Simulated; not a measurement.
A generator proposed this cell of TiMoSe₃.

```
CELL_PARAMETERS angstrom
6.71676 0.00000 0.00000
-3.35838 5.81688 0.00000
0.00000 0.00000 5.82433
ATOMIC_POSITIONS crystal
Ti 0.66667 0.33333 0.25000
Ti 0.33333 0.66667 0.75000
Mo 0.00000 0.00000 0.00000
Mo 0.00000 0.00000 0.50000
Se 0.16246 0.32491 0.25000
Se 0.83754 0.16246 0.75000
Se 0.16246 0.83754 0.25000
Se 0.32491 0.16246 0.75000
Se 0.67509 0.83754 0.25000
Se 0.83754 0.67509 0.75000
```

Computed with DFT PBE, scalar-relativistic, plane waves, PAW. Settings: cutoff 420 eV, Γ-centred mesh 3×3×4 on the computed 10-atom cell, Gaussian smearing of 0.10 eV; collinear spin from starting moments 1.0 1.0 1.0 1.0 0.0 0.0 0.0 0.0 0.0 0.0 μB.

The zero of energy is the elements' standard structures at the same level; no fitted shifts are applied.

Problem. How far from equilibrium is it?

Solution. The pressure is 12.5 GPa (the mean over three directions, positive in compression), the largest force is 4.22 eV/Å, and the energy is +0.35 eV/atom against the elements. The shortest distance is 2.39 Å.

Problem. Is it a good guess?

Solution. A rough one: relaxing gains about 0.24 eV/atom (the start's value is from the coarse mesh, so the gain is rough) in 11 ionic steps and ends at +0.10 eV/atom on the finer mesh. The symmetry stays P6_3/mmc (No. 194). The end has the hexagonal perovskite (2H) type. The volume per atom shrinks by 1.2 %, from 22.8 to 22.5 Å³. The shortest distance goes from 2.39 Å (Mo–Se) to 2.55 Å (Mo–Se). Conventional cell: a = 6.701 Å, c = 5.782 Å. Around Ti lie 12 Se at 3.35–3.39 Å; around Mo lie 6 Se at 2.55 Å and 2 Mo at 2.89 Å; around Se lie 2 Mo at 2.55 Å, 2 Se at 3.06 Å and 4 Ti at 3.35–3.39 Å.

The last run used collinear spin, a 6×6×8 mesh (in the run's order of axes) for its 10-atom cell and Gaussian smearing of 0.10 eV. The reference form of Se is held partly by dispersion forces, which this level lacks. The magnetic state reached may not be the lowest. The relaxation can't lower the symmetry of the start, and the grade says only how near the guess is to its own end. A structure relaxed within its symmetry needn't be a true minimum. Another cell of TiMoSe3 relaxed alike, in P4mm, lies 253 meV/atom lower, so this cell isn't the stable form at this level.

Wall time of the runs, where recorded: PBE single point (10 atoms), 29 s; PBE cell relaxation (3 runs, 5 to 10 atoms), 72 s to 5.7 min each. They ran on one thread of AMD EPYC 9R45 (Zen 5). Launch command: `dft run input.yaml --threads 1 --pin off --max-ram 2560MiB --backend cpu --events-out ev --progress --plain --runs-dir out`. The times give a sense of scale, and aren't a controlled comparison. The hosts were shared, and the program was a development build.
